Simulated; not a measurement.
## A plane-wave run on KNbO₂

The input, for the program (plane waves, PAW):

```yaml
crystal:
  lattice:
    - [-2.833313, 0.003522, 2.836493]
    - [-0.014785, -4.000711, -0.019616]
    - [2.871689, 0.024733, 2.874714]
  atoms:
    - { symbol: Nb, position: [0.002387, 0.978119, 0.000804] }
    - { symbol: K, position: [0.529181, 0.472036, 0.521481] }
    - { symbol: O, position: [0.001614, 0.988765, 0.545382] }
    - { symbol: O, position: [0.532094, 0.009197, 0.023749] }
kpoints:
  mp_grid: { grid: [5, 5, 5], shift: [0.5, 0.0, 0.5] }
magnetization:
  spin_polarized: false
scf:
  occupations: { method: methfessel_paxton, width: 0.078 }
  lower_state_search: "off"
  max_iter: 200
hamiltonian:
  pseudopotentials: { kind: paw }
  xc: r2scan
basis:
  ecutwfc: 500
  fft_grid_basis: typed
output:
  forces: true
  stress: true
  eigenvalues: true
  bader: true
  populations: true
  elf: true
  write_potential: true
  volumetric_format: npy
  dos:
    e_range: [-12, 8]
    de: 0.05
    projected: { site_lists: { K: [K], Nb: [Nb], O: [O] } }
checkpoint:
  read: saved_state
```

The run starts from an earlier solution of this cell. 

Parts of the output:

```
Free energy (F): -7246.1102 eV
Harris-Foulkes:  -7246.1102 eV  (|F-HF|=4.59e-9)
Internal energy: -7246.1096 eV  (E = F + TS)
E sigma→0 (E₀):  -7246.1101 eV
Entropy (-TS):   -0.0006 eV (-0.158 meV/atom)
Fermi energy:    9.8118 eV
Step filling:    the computed levels leave a gap of 0.0144 eV = 0.2 smearing widths at the electron count; against every level under it full and every level over it empty, smearing changes F+E_penalty+E_count by -0.179 meV and its σ→0 estimate by -0.021 meV
--- Per-component energies (eV) ---
  E_band       = -290.8768
  E_kinetic    = 999.0406
  E_local      = -2302.4916  (includes V_loc(G=0)·N_el)
  E_nonlocal   = 224.9250
  E_hartree    = 793.7304
  E_xc         = -449.9746
  E_vxc        = -633.2945  (∫ρ·V_xc dr)
  E_paw        = -4197.0873  (= ΣΔE_a)
  E_vpaw       = -205.8471  (= ΣTr[D̂ρ^β])
  E_aug_tail   = 0.0020  (compensation charges beyond the density's cutoff)
  E_vtau       = 39.3283  (kinetic-family band-sum trace: ∫τ·v_τ [+ j·A + Jᵃ·Aᵃ] dr)
  E_ewald      = -2313.8016
  E_core_change = -0.4525  (= ΣΔE_core)
  E_smearing   = -0.0006  (= −TS)
--- Forces (eV/Å), atoms counted from 1 ---
  atom   1  Nb     0.1060    -0.6055     1.0533
  atom   2  K      0.1579    -0.1499    -0.2833
  atom   3  O     -1.2184     0.2790    -0.3432
  atom   4  O      0.9546     0.4765    -0.4267
--- Stress (GPa, compression-positive) ---
        2.5351      -0.6059       0.4252
       -0.6059      -4.0071      -0.2714
        0.4252      -0.2714       0.9525
  P = ⅓ Tr σ = -0.1732 GPa (-1.732 kbar)
```

Origin: a cell with a point defect, so it need not be a known compound. Caveats: many states at the Fermi level without spin polarisation, so a magnetic state may lie lower; the k mesh is coarse if the cell is a metal.

The run behind this (4 atoms in its input) took 53 s (wall time) on 2 threads (processor not recorded). The program was a development build.
